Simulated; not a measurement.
Cr started on a Ga site in zincblende GaN, 64 atoms, charge +3

The calculation used DFT, PBEsol, PAW, plane waves.

Input:

```yaml
crystal:
  lattice:
    - [8.996242, 0.000000, 0.000000]
    - [0.000000, 8.996242, 0.000000]
    - [0.000000, 0.000000, 8.996242]
  atoms:
    - { symbol: Ga, position: [0.999563, 0.000255, 0.996378] }
    - { symbol: Ga, position: [0.001917, 0.998685, 0.498551] }
    - { symbol: Ga, position: [0.001933, 0.501953, 0.999827] }
    - { symbol: Ga, position: [0.999874, 0.496738, 0.498738] }
    - { symbol: Ga, position: [0.502299, 0.998079, 0.000613] }
    - { symbol: Ga, position: [0.502546, 0.997048, 0.495426] }
    - { symbol: Ga, position: [0.495747, 0.499007, 0.997832] }
    - { symbol: Ga, position: [0.252016, 0.252024, 0.995236] }
    - { symbol: Ga, position: [0.253550, 0.248724, 0.496359] }
    - { symbol: Ga, position: [0.248030, 0.750790, 0.003724] }
    - { symbol: Ga, position: [0.248230, 0.750667, 0.500702] }
    - { symbol: Ga, position: [0.752374, 0.249196, 0.003919] }
    - { symbol: Ga, position: [0.753515, 0.252157, 0.504798] }
    - { symbol: Ga, position: [0.748645, 0.746740, 0.000383] }
    - { symbol: Ga, position: [0.750889, 0.750084, 0.503474] }
    - { symbol: Ga, position: [0.249995, 0.002202, 0.251475] }
    - { symbol: Ga, position: [0.254255, 0.000069, 0.748285] }
    - { symbol: Ga, position: [0.247902, 0.502549, 0.250476] }
    - { symbol: Ga, position: [0.246608, 0.500675, 0.748570] }
    - { symbol: Ga, position: [0.753004, 0.999197, 0.250486] }
    - { symbol: Ga, position: [0.746517, 0.003812, 0.744803] }
    - { symbol: Ga, position: [0.744971, 0.500485, 0.251792] }
    - { symbol: Ga, position: [0.753762, 0.499814, 0.753521] }
    - { symbol: Ga, position: [0.000378, 0.250680, 0.247760] }
    - { symbol: Ga, position: [0.001403, 0.251539, 0.748069] }
    - { symbol: Ga, position: [0.996061, 0.749774, 0.250860] }
    - { symbol: Ga, position: [0.998471, 0.751874, 0.752354] }
    - { symbol: Ga, position: [0.501464, 0.251657, 0.248198] }
    - { symbol: Ga, position: [0.498717, 0.248412, 0.753183] }
    - { symbol: Ga, position: [0.501817, 0.749444, 0.247010] }
    - { symbol: Ga, position: [0.499735, 0.748872, 0.749193] }
    - { symbol: Cr, position: [0.497358, 0.498897, 0.501288] }
    - { symbol: N, position: [0.124044, 0.124226, 0.125517] }
    - { symbol: N, position: [0.122104, 0.126754, 0.629141] }
    - { symbol: N, position: [0.120314, 0.623507, 0.123065] }
    - { symbol: N, position: [0.123738, 0.627220, 0.625442] }
    - { symbol: N, position: [0.627373, 0.125584, 0.123566] }
    - { symbol: N, position: [0.621765, 0.121915, 0.624667] }
    - { symbol: N, position: [0.626429, 0.622578, 0.125974] }
    - { symbol: N, position: [0.625655, 0.625946, 0.626170] }
    - { symbol: N, position: [0.372902, 0.372760, 0.125101] }
    - { symbol: N, position: [0.376741, 0.376401, 0.629933] }
    - { symbol: N, position: [0.373754, 0.871492, 0.123928] }
    - { symbol: N, position: [0.377304, 0.874839, 0.625756] }
    - { symbol: N, position: [0.876001, 0.374597, 0.124796] }
    - { symbol: N, position: [0.875168, 0.378200, 0.625634] }
    - { symbol: N, position: [0.872552, 0.875042, 0.123372] }
    - { symbol: N, position: [0.876134, 0.876946, 0.625771] }
    - { symbol: N, position: [0.371338, 0.127402, 0.375861] }
    - { symbol: N, position: [0.374155, 0.124018, 0.871031] }
    - { symbol: N, position: [0.374685, 0.630584, 0.373143] }
    - { symbol: N, position: [0.374853, 0.625840, 0.875111] }
    - { symbol: N, position: [0.874585, 0.125150, 0.378129] }
    - { symbol: N, position: [0.871329, 0.125651, 0.874480] }
    - { symbol: N, position: [0.877257, 0.621776, 0.375324] }
    - { symbol: N, position: [0.876944, 0.625625, 0.872715] }
    - { symbol: N, position: [0.126212, 0.378844, 0.377921] }
    - { symbol: N, position: [0.125013, 0.375257, 0.875713] }
    - { symbol: N, position: [0.122957, 0.871683, 0.375562] }
    - { symbol: N, position: [0.126988, 0.876825, 0.876064] }
    - { symbol: N, position: [0.626052, 0.375446, 0.375609] }
    - { symbol: N, position: [0.622272, 0.373404, 0.875017] }
    - { symbol: N, position: [0.624441, 0.878786, 0.371630] }
    - { symbol: N, position: [0.627891, 0.873886, 0.877081] }
  symmetry: { detect: false }
kpoints:
  mp_grid: { grid: [1, 1, 1], shift: [0.25, 0.25, 0.25] }
hamiltonian:
  xc: pbesol
total_charge: 3
scf:
  occupations: { method: fermi_dirac, width: 0.01 }
relax:
  f_tol: 0.03
  max_steps: 80
  escape_saddle: false
  adjacent_minimum: "off"
output:
  forces: true
  eigenvalues: true
  populations: true
  charged_corrections: { epsilon: 9.7 }
```

Launch command:

```sh
dft run in.yaml --threads 8 --pin off --max-ram 118750MiB --runs-dir r --events-out ev --progress --plain --backend cuda --devices 0, --max-vram 170GiB
```

The program printed, less machine lines and repeats, with […] for rows cut from tables:

```
Pseudopotentials: kind: paw
Functional definition: PBEsol
  exchange = pbesol_x
  correlation = pbesol_c
Crystal: 64 atoms, lattice volume = 728.087 Å³
Basis set: ecut = 420 eV, 14147 PW (Γ), exchange–correlation on 128×128×128 points (8 copies of the dense FFT grid, shifted against one another)
Bands: 351, of which v1, the nominal top of the filled ones, is band 287 counted from 1 (286 counted from 0)
Symmetry: 1 space group operations
k-points: 1
Non-local potential: Ga, projectors of the file, l = 0: 2, l = 1: 2, l = 2: 3, l = 3: 1
Non-local potential: Cr, projectors of the file, l = 0: 3, l = 1: 2, l = 2: 3, l = 3: 1
Non-local potential: N, projectors of the file, l = 0: 2, l = 1: 2, l = 2: 1
PAW form: soft (Blöchl's): semilocal exchange-correlation on the pseudo side does not see the compensation charge
PAW frozen core: Ga, regenerated for the run's functional, and the local potential with it (the file was generated under x = pbe(κ = 0.804, μ = 0.2195149727645171), c = pbe(β = 0.06672455060314922))
PAW frozen core: Cr, regenerated for the run's functional, and the local potential with it (the file was generated under x = pbe(κ = 0.804, μ = 0.2195149727645171), c = pbe(β = 0.06672455060314922))
[…]
Initial density: superposition of atomic densities (neutral atoms scaled as one to the charged cell's electrons: chi_scale 0, normalization atom), corrected by the library's trained network
Initial wavefunctions: pseudopotential atomic-orbital guess
Functional: x = pbesol(κ = 0.804, μ = 0.12345679012345678), c = pbesol(β = 0.046)
SCF iter   1: F=—  HF=-131568.011187 eV  |F-HF|=—  |Δ(HF+E_count)|=         —  Δρ=5.17e-2  dr2=3.39e1  ethr=1.77e-3  ⟨swp⟩=6.0  Hψ=1279  notcnv=0  defer=3
[…]
SCF iter   2: F=—  HF=-131564.772733 eV  |F-HF|=—  |Δ(HF+E_count)|=    3.24e0  Δρ=1.78e-2  dr2=5.48e0  ethr=1.77e-3  ⟨swp⟩=3.0  Hψ=698  notcnv=0  defer=59
[…]
SCF 1 converged in 13 iterations: F = -131564.224562 eV  dr2 = 8.39e-8
[…]
relax step   1: F+E_penalty+E_count = -131564.22456242 eV  Δ(F+E_penalty+E_count) = +0.000e0 eV  max|allowed force component| = 2.484e0 eV/Å  Δτ_max = 0.0000 Å  (13 SCF iters, dr2 threshold 2.25e-5 eV, accepted)
Initial density: handed on by an earlier stage of this run
Initial wavefunctions: those handed on with the density
[…]
[…]
relax step   2: F+E_penalty+E_count = -131565.92687082 eV  Δ(F+E_penalty+E_count) = -1.702e0 eV  max|allowed force component| = 1.841e0 eV/Å  Δτ_max = 0.1002 Å  (6 SCF iters, dr2 threshold 1.00e-4 eV, accepted)
[…]
relax step   3: F+E_penalty+E_count = -131566.80021117 eV  Δ(F+E_penalty+E_count) = -8.733e-1 eV  max|allowed force component| = 6.088e-1 eV/Å  Δτ_max = 0.1646 Å  (6 SCF iters, dr2 threshold 1.00e-4 eV, accepted)
preconditioner: auto → Resta (q_TF=auto, 2.622 Å⁻¹)  ε∞=5.2  [insulator: Δε(μ)=1.024 eV  Ē_g=15.927 eV  σ=0.010 eV  W_gap=1.00  n_scr=250 (ndim 8)  ℏωp=32.7 eV  f_vac=0.001  D(μ)=0.00/eV (n_scr^D=0)  ε∞_Penn≈5.2]
relax step   4: F+E_penalty+E_count = -131567.03007049 eV  Δ(F+E_penalty+E_count) = -2.299e-1 eV  max|allowed force component| = 2.712e-1 eV/Å  Δτ_max = 0.0743 Å  (6 SCF iters, dr2 threshold 4.05e-5 eV, accepted)
preconditioner: auto → Resta (q_TF=auto, 2.622 Å⁻¹)  ε∞=5.2  [insulator: Δε(μ)=1.069 eV  Ē_g=15.919 eV  σ=0.010 eV  W_gap=1.00  n_scr=250 (ndim 8)  ℏωp=32.7 eV  f_vac=0.001  D(μ)=0.00/eV (n_scr^D=0)  ε∞_Penn≈5.2]
relax step   5: F+E_penalty+E_count = -131567.05558262 eV  Δ(F+E_penalty+E_count) = -2.551e-2 eV  max|allowed force component| = 1.865e-1 eV/Å  Δτ_max = 0.0442 Å  (6 SCF iters, dr2 threshold 8.04e-6 eV, accepted)
preconditioner: auto → Resta (q_TF=auto, 2.622 Å⁻¹)  ε∞=5.2  [insulator: Δε(μ)=1.013 eV  Ē_g=15.915 eV  σ=0.010 eV  W_gap=1.00  n_scr=250 (ndim 8)  ℏωp=32.7 eV  f_vac=0.001  D(μ)=0.00/eV (n_scr^D=0)  ε∞_Penn≈5.2]
[…]
SCF 6 converged in 6 iterations: F = -131567.045841 eV  dr2 = 5.49e-7
relax step   6: F+E_penalty+E_count = -131567.04584050 eV  Δ(F+E_penalty+E_count) = +9.742e-3 eV  max|allowed force component| = 2.781e-1 eV/Å  Δτ_max = 0.0329 Å  (6 SCF iters, dr2 threshold 6.90e-6 eV, rejected (line search))
[…]
preconditioner: auto → Resta (q_TF=auto, 2.622 Å⁻¹)  ε∞=5.2  [insulator: Δε(μ)=1.037 eV  Ē_g=15.915 eV  σ=0.010 eV  W_gap=1.00  n_scr=250 (ndim 8)  ℏωp=32.7 eV  f_vac=0.001  D(μ)=0.00/eV (n_scr^D=0)  ε∞_Penn≈5.2]
[…]
SCF 7 converged in 7 iterations: F = -131567.060188 eV  dr2 = 2.93e-8
relax step   7: F+E_penalty+E_count = -131567.06018847 eV  Δ(F+E_penalty+E_count) = -4.606e-3 eV  max|allowed force component| = 3.331e-2 eV/Å  Δτ_max = 0.0164 Å  (7 SCF iters, accepted)
[…]
preconditioner: auto → Resta (q_TF=auto, 2.622 Å⁻¹)  ε∞=5.2  [insulator: Δε(μ)=1.051 eV  Ē_g=15.916 eV  σ=0.010 eV  W_gap=1.00  n_scr=250 (ndim 8)  ℏωp=32.7 eV  f_vac=0.001  D(μ)=0.00/eV (n_scr^D=0)  ε∞_Penn≈5.2]
[…]
SCF iter   5: F=—  HF=-131567.060581 eV  |F-HF|=—  |Δ(HF+E_count)|=   7.66e-7  Δρ=3.89e-6  dr2=1.21e-7  ethr=1.25e-10  ⟨swp⟩=2.0  Hψ=576  notcnv=0  defer=58
SCF iter   6: F=-131567.060581 eV  HF=-131567.060581 eV  |F-HF|=3.09e-9  |Δ(HF+E_count)|=   3.90e-8  Δρ=1.09e-6  dr2=1.32e-8  ethr=1.74e-11  ⟨swp⟩=8.0  Hψ=1295  notcnv=0
SCF 8 converged in 6 iterations: F = -131567.060581 eV  dr2 = 1.32e-8
relax step   8: F+E_penalty+E_count = -131567.06058127 eV  Δ(F+E_penalty+E_count) = -3.928e-4 eV  max|allowed force component| = 9.781e-3 eV/Å  Δτ_max = 0.0067 Å  (6 SCF iters, accepted)
SCF converged after 6 iterations
Free energy (F): -131567.060581 eV
Harris-Foulkes:  -131567.060581 eV  (|F-HF|=3.09e-9)
Internal energy: -131567.060581 eV  (E = F + TS)
E sigma→0 (E₀):  -131567.060581 eV
Fermi energy:    9.851685 eV
--- Per-component energies (eV) ---
  E_band       = -495.599022
  E_kinetic    = 8063.887985
  E_local      = -62167.247554  (includes V_loc(G=0)·N_el)
  E_nonlocal   = 14854.032672
  E_hartree    = 28456.241930
  E_xc         = -4121.541311
  E_vxc        = -4357.787246  (∫ρ·V_xc dr)
  E_paw        = -65638.146808  (= ΣΔE_a)
  E_vpaw       = -13800.972920  (= ΣTr[D̂ρ^β])
  E_aug_tail   = 0.003217  (compensation charges beyond the density's cutoff)
  E_ewald      = -51042.102188
  E_core_change = 27.811474  (= ΣΔE_core)
  E_smearing   = -0.000000  (= −TS)
  E_closure    = -0.000000  (closes the sum)
  E_deformation_potential = 54.317129  (in the stress; not in F)
  Σ components = -131567.060581   (vs F -131567.060581, Δ=0.00e0)
--- Forces (eV/Å), atoms counted from 1 ---
  atom   1  Ga    -0.00020153     0.00048108     0.00066502
  atom   2  Ga     0.00146404     0.00114708     0.00270507
  atom   3  Ga     0.00019525     0.00327172    -0.00039489
  atom   4  Ga    -0.00299142    -0.00118631    -0.00033256
  atom   5  Ga     0.00061504     0.00083270     0.00104853
  atom   6  Ga    -0.00202336    -0.00402947    -0.00081279
  atom   7  Ga    -0.00182152    -0.00172851    -0.00237940
  atom   8  Ga     0.00151961     0.00120513    -0.00268559
  atom   9  Ga    -0.00069927    -0.00074158     0.00443849
  atom  10  Ga    -0.00243704    -0.00027186     0.00351185
  atom  11  Ga     0.00075235     0.00036651    -0.00072016
  atom  12  Ga    -0.00075817    -0.00130406     0.00186781
  atom  13  Ga     0.00311979    -0.00272154     0.00015556
  atom  14  Ga     0.00254298     0.00085361    -0.00406385
  atom  15  Ga     0.00089826     0.00282382     0.00336037
  atom  16  Ga     0.00136279    -0.00315390     0.00102386
  atom  17  Ga    -0.00295523     0.00286621    -0.00048448
  atom  18  Ga    -0.00041092     0.00307415    -0.00178765
  atom  19  Ga    -0.00086222    -0.00037650     0.00185960
  atom  20  Ga     0.00071033     0.00283870    -0.00321161
  atom  21  Ga     0.00117795    -0.00460737     0.00045019
  atom  22  Ga     0.00417970     0.00113423    -0.00346257
  atom  23  Ga    -0.00214478     0.00757177    -0.00267403
  atom  24  Ga    -0.00190456     0.00138054     0.00176052
  atom  25  Ga     0.00189697    -0.00115648    -0.00108775
  atom  26  Ga     0.00362471     0.00050431    -0.00339112
  atom  27  Ga    -0.00362677     0.00077457     0.00080359
  atom  28  Ga    -0.00073920    -0.00407343    -0.00436210
  atom  29  Ga    -0.00161465    -0.00150941     0.00136198
  atom  30  Ga    -0.00132533     0.00036767    -0.00001169
  atom  31  Ga     0.00252752     0.00395835     0.00214376
  atom  32  Cr     0.00978081     0.00821513     0.00499849
  atom  33  N     -0.00208720    -0.00143723    -0.00162001
  atom  34  N      0.00055186    -0.00088482    -0.00087484
  atom  35  N     -0.00030754     0.00043828    -0.00045393
  atom  36  N      0.00161621    -0.00048256     0.00000743
  atom  37  N      0.00082273     0.00029785     0.00059589
  atom  38  N      0.00027102     0.00197924    -0.00061094
  atom  39  N     -0.00093374    -0.00152103     0.00250663
  atom  40  N      0.00277935    -0.00300500     0.00103284
  atom  41  N      0.00007557     0.00014466    -0.00349354
  atom  42  N     -0.00461139    -0.00629447     0.00690778
  atom  43  N     -0.00035837     0.00063407     0.00073656
  atom  44  N      0.00128725     0.00024201    -0.00319540
  atom  45  N     -0.00088517    -0.00218221     0.00294550
  atom  46  N      0.00229057    -0.00043758    -0.00297006
  atom  47  N      0.00061369     0.00068805    -0.00120313
  atom  48  N     -0.00197360    -0.00131271     0.00110439
  atom  49  N     -0.00021390    -0.00315825    -0.00160840
  atom  50  N      0.00044425     0.00109792     0.00005348
  atom  51  N     -0.00487954     0.00758470    -0.00557934
  atom  52  N      0.00071345    -0.00289035     0.00015535
  atom  53  N     -0.00049014     0.00160977    -0.00157901
  atom  54  N      0.00121041    -0.00246361     0.00174085
  atom  55  N     -0.00080327    -0.00384708     0.00123330
  atom  56  N     -0.00029222    -0.00009633     0.00017407
  atom  57  N     -0.00448884    -0.00204532    -0.00209506
  atom  58  N      0.00257222    -0.00045943    -0.00015320
  atom  59  N      0.00065229     0.00056949    -0.00063423
  atom  60  N     -0.00205150     0.00097353     0.00126246
  atom  61  N      0.00209455     0.00128465     0.00296792
  atom  62  N     -0.00151976    -0.00109485     0.00301130
  atom  63  N     -0.00250233     0.00026263     0.00118327
  atom  64  N      0.00057024    -0.00097383    -0.00181494
  max |Σ_I F_I| component: 2.71e-5 eV/Å
--- Charged-cell corrections in eV (Makov–Payne, q = +3.000 e, ε = 9.700) ---
  F (periodic)     = -131567.060581  (uncorrected; the corrections below are reported, never added to it)
  E_corr1          = +2.106863  (monopole, q²α_M/2εL)
  F Makov-Payne    = -131564.953718  (F + E_corr1; no measured alignment; for a localised charge, not one spread in a band: unchecked)
--- Band table (eV) ---
  k-point 0: bands = ["-62.9909", "-34.5224", "-34.4604", "-34.4599", "-6.1458", "-5.8089", "-5.8088", "-5.7545", "-5.5961", "-5.5960", "-5.5554", "-5.4829", "-5.4474", "-5.4473", "-5.4170", "-5.4123", "-5.3969", "-5.3965", "-5.3679", "-5.3676", "-5.3675", "-5.3271", "-5.3270", "-5.2936", "-5.2852", "-5.2851", "-5.2491", "-5.2489", "-5.2488", "-5.2365", "-5.1283", "-5.1276", "-5.1193", "-5.1171",  …
--- Relaxed structure (8 steps of the walk, 7 accepted, 0 SCFs on fresh bases) ---
  F+E_penalty+E_count = -131567.06058127 eV   max|allowed force component| = 9.781e-3 eV/Å
  atoms:
    - { symbol: Ga, position: [0.9999437704928844, 0.00021724642518778753, 1.0000744160805435] }
    - { symbol: Ga, position: [4.280536481358494e-5, 1.0003292905063077, 0.4998463015667885] }
    - { symbol: Ga, position: [6.2805558675041e-5, 0.49999452471442263, 1.0002110869889609] }
    - { symbol: Ga, position: [1.0002047387181956, 0.5001058748937032, 0.49996050472892156] }
    - { symbol: Ga, position: [0.4997191409757581, 1.000329763390451, 0.00018381828710903753] }
    - { symbol: Ga, position: [0.49982717240214936, 1.000501648271155, 0.4999677525566522] }
    - { symbol: Ga, position: [0.49981764176029503, 0.5001088876716767, 1.0003641226816085] }
    - { symbol: Ga, position: [0.24918361199063965, 0.24946632539474042, 0.9997609418165572] }
    - { symbol: Ga, position: [0.24671327383313427, 0.24699574290864706, 0.49464096757508214] }
    - { symbol: Ga, position: [0.249219052310651, 0.7509445612911545, 0.000619118639363102] }
    - { symbol: Ga, position: [0.24694717268900976, 0.7534610207706554, 0.5051121114954291] }
    - { symbol: Ga, position: [0.7506654457346786, 0.24948262045140668, 0.0006382761721640972] }
    - { symbol: Ga, position: [0.7531411855155384, 0.24726414588108211, 0.5050920629212763] }
    - { symbol: Ga, position: [0.7506147054071479, 0.7509139924802086, -9.245427683742075e-5] }
    - { symbol: Ga, position: [0.7537320608360931, 0.7539939474659615, 0.4939120601886299] }
    - { symbol: Ga, position: [0.24918787785956376, -9.927595925307954e-5, 0.24932294453833817] }
    - { symbol: Ga, position: [0.2492287490532878, 0.0007634794552902253, 0.7508067809608269] }
    - { symbol: Ga, position: [0.24672852584398458, 0.4947903597515423, 0.24688070024336917] }
    - { symbol: Ga, position: [0.2469495988079006, 0.5052407874388585, 0.7533032494264233] }
    - { symbol: Ga, position: [0.7506628970494318, 1.0007649296689076, 0.24936475107428005] }
    - { symbol: Ga, position: [0.750618907570443, 4.451867176841344e-5, 0.7507660815686051] }
    - { symbol: Ga, position: [0.7531315950945304, 0.5052210745957807, 0.2471261217185946] }
    - { symbol: Ga, position: [0.7537827723028573, 0.4940025480113647, 0.7539334536159862] }
    - { symbol: Ga, position: [-0.0004028587804582895, 0.24946603440000928, 0.24931752292243278] }
    - { symbol: Ga, position: [0.0004896628326136759, 0.24948075509994697, 0.7508093510197201] }
    - { symbol: Ga, position: [1.0004763367018652, 0.7509413516881779, 0.24935803771013987] }
    - { symbol: Ga, position: [0.9997583606743293, 0.7509148589899532, 0.7507678524409643] }
    - { symbol: Ga, position: [0.4945650077436107, 0.24703578448771843, 0.24690436022203993] }
    - { symbol: Ga, position: [0.5049677360311113, 0.24725062271319334, 0.753308951999641] }
    - { symbol: Ga, position: [0.5049737878459234, 0.7534621714486138, 0.24709750369914274] }
    - { symbol: Ga, position: [0.49378327178093506, 0.753973407006072, 0.753855299077622] }
    - { symbol: Cr, position: [0.4992660608648842, 0.4995058773250926, 0.4993814182356223] }
    - { symbol: N, position: [0.12495894213056266, 0.1252430118966065, 0.12510344165794596] }
    - { symbol: N, position: [0.12624907743579428, 0.1265280298995819, 0.6247095256421835] }
    - { symbol: N, position: [0.12626304672836558, 0.6248453603416351, 0.1264026709177068] }
    - { symbol: N, position: [0.1250131412228171, 0.6245326005241199, 0.6243873709736829] }
    - { symbol: N, position: [0.6245585868522536, 0.12652066573569287, 0.12638893224406134] }
    - { symbol: N, position: [0.6242457570447723, 0.12530510476592682, 0.6243972219045711] }
    - { symbol: N, position: [0.6242525956615824, 0.6245421453544189, 0.12515817285929215] }
    - { symbol: N, position: [0.6113768196240138, 0.6116763465675609, 0.6115152622875378] }
    - { symbol: N, position: [0.37527072657441185, 0.3755401094115621, 0.12485953027060986] }
    - { symbol: N, position: [0.38627099396695463, 0.38656364230917317, 0.6143652136219402] }
    - { symbol: N, position: [0.3751268155254715, 0.8737468156782671, 0.1263769243273913] }
    - { symbol: N, position: [0.3755134318536737, 0.8754019427614357, 0.6244202148896916] }
    - { symbol: N, position: [0.8734672880075723, 0.3754252693708327, 0.12636481027739485] }
    - { symbol: N, position: [0.8751210281412133, 0.3757880033570603, 0.6244197581498236] }
    - { symbol: N, position: [0.8747341452688635, 0.8750176991805414, 0.12525684308486182] }
    - { symbol: N, position: [0.8733577043256633, 0.8736382421795448, 0.624860429956887] }
    - { symbol: N, position: [0.3752736477109458, 0.12498871389785006, 0.3754137714847928] }
    - { symbol: N, position: [0.37512437395072207, 0.1265254435386059, 0.8736079746425244] }
    - { symbol: N, position: [0.3862859549652864, 0.6144963902988704, 0.3864290017679715] }
    - { symbol: N, position: [0.37550359437578684, 0.6245464495603995, 0.8752652618199789] }
    - { symbol: N, position: [0.8734666143585789, 0.1265201682477458, 0.3752800852843769] }
    - { symbol: N, position: [0.8747265392181299, 0.12540012980177093, 0.8748683864496863] }
    - { symbol: N, position: [0.8751296490215049, 0.6245568794110608, 0.3756385412354338] }
    - { symbol: N, position: [0.8733640169656551, 0.6250184976454833, 0.8735065539609622] }
    - { symbol: N, position: [0.124701094620142, 0.37555663407615614, 0.37542007500490293] }
    - { symbol: N, position: [0.12622453857987925, 0.3754070249060539, 0.8736120066941658] }
    - { symbol: N, position: [0.1262384374273895, 0.8737479791855636, 0.3752642861717728] }
    - { symbol: N, position: [0.12512586137134502, 0.8750130161884305, 0.874867913187151] }
    - { symbol: N, position: [0.6142869970351302, 0.38648724982788657, 0.3863341386425699] }
    - { symbol: N, position: [0.6242643191047095, 0.3757958679132707, 0.8752707995576948] }
    - { symbol: N, position: [0.624277943363056, 0.875410179317133, 0.3756549158435891] }
    - { symbol: N, position: [0.6247194447012746, 0.8736285095399607, 0.8734914972908475] }
--- Löwdin populations: 64 sites ---
  site symbol       q [e]
     0     Ga     12.2304
     1     Ga     12.2263
[…]
    62      N      5.6723
    63      N      5.6631
  spilling = 0.001982 (of n_electrons = 574.000000)
```

Total energies depend on the potentials used, so only differences within one code and one set of settings carry meaning.

One k point and one spin start were run, so the state needn't be the lowest, and an added charge can sit in a band of the host.

Time: 5.9 s of wall time on one NVIDIA GB200 with 8 processor threads, on a host shared with other runs; peak host memory 1.9 GiB.
